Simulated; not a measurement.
This Zr₂Si₄GePd structure is the end of a relaxation. The cell was found from a structure generator's guess, not taken from experiment.

All numbers below come from DFT PBE, scalar-relativistic, plane waves, PAW. Cutoff 420 eV, Γ-centred mesh, Gaussian smearing, no spin polarisation.

```xyz
8
Lattice="4.8866 0.0000 0.0000 0.0000 4.8866 0.0000 0.0000 0.0000 5.6148" Properties=species:S:1:pos:R:3 pbc="T T T"
Zr    2.4433    2.4433    2.8074
Zr    0.0000    0.0000    2.8074
Si    0.0000    2.4433    1.2286
Si    2.4433    0.0000    1.2286
Si    0.0000    2.4433    4.3862
Si    2.4433    0.0000    4.3862
Ge    2.4433    2.4433    0.0000
Pd    0.0000    0.0000    0.0000
```

Energies over the elements count from the elements' standard structures at the same level, with no fitted energy shifts.

**Question.** Find its symmetry and describe it.

**Answer.** P4/mmm (No. 123). Conventional cell: a = 4.887 Å, c = 5.615 Å. Zr on its first site is surrounded by 2 Ge at 2.81 Å, 8 Si at 2.91 Å and 4 Zr at 3.46 Å; Si has 1 Si at 2.46 Å, 2 Ge at 2.73 Å, 2 Pd at 2.73 Å and 4 Zr at 2.91 Å; Ge has 8 Si at 2.73 Å, 2 Zr at 2.81 Å and 4 Pd at 3.46 Å; Pd is surrounded by 8 Si at 2.73 Å, 2 Zr at 2.81 Å and 4 Ge at 3.46 Å; 1 more site not described.

**Question.** How far does it lie from the elements in energy?

**Answer.** −0.25 eV/atom.

**Question.** Is it a metal?

**Answer.** Yes, bands cross the Fermi level on the 6×6×6 mesh.

The last run used a 6×6×6 mesh for its 8-atom cell and Gaussian smearing of 0.10 eV. A structure relaxed within its symmetry needn't be a true minimum. Another cell of the same search, in Pmmn, lies 144 meV/atom lower, so this cell isn't the stable form at this level.

Wall times, where recorded: PBE single point (8 atoms), 19 s on one thread; PBE cell relaxation (3 runs, 8 to 16 atoms), 25 s to 2 min each on 1 to 4 threads. They ran on Intel Xeon Platinum 8259CL (Skylake/Cascade Lake) or Intel Xeon Platinum 8488C (Sapphire Rapids). Launch command of the longest: `dft run input.yaml --threads 4 --pin off --max-ram 10240MiB --backend cpu --events-out ev --progress --plain --runs-dir out`. Each time covers all that its run computed. The hosts were shared with other jobs. The program was a development build.
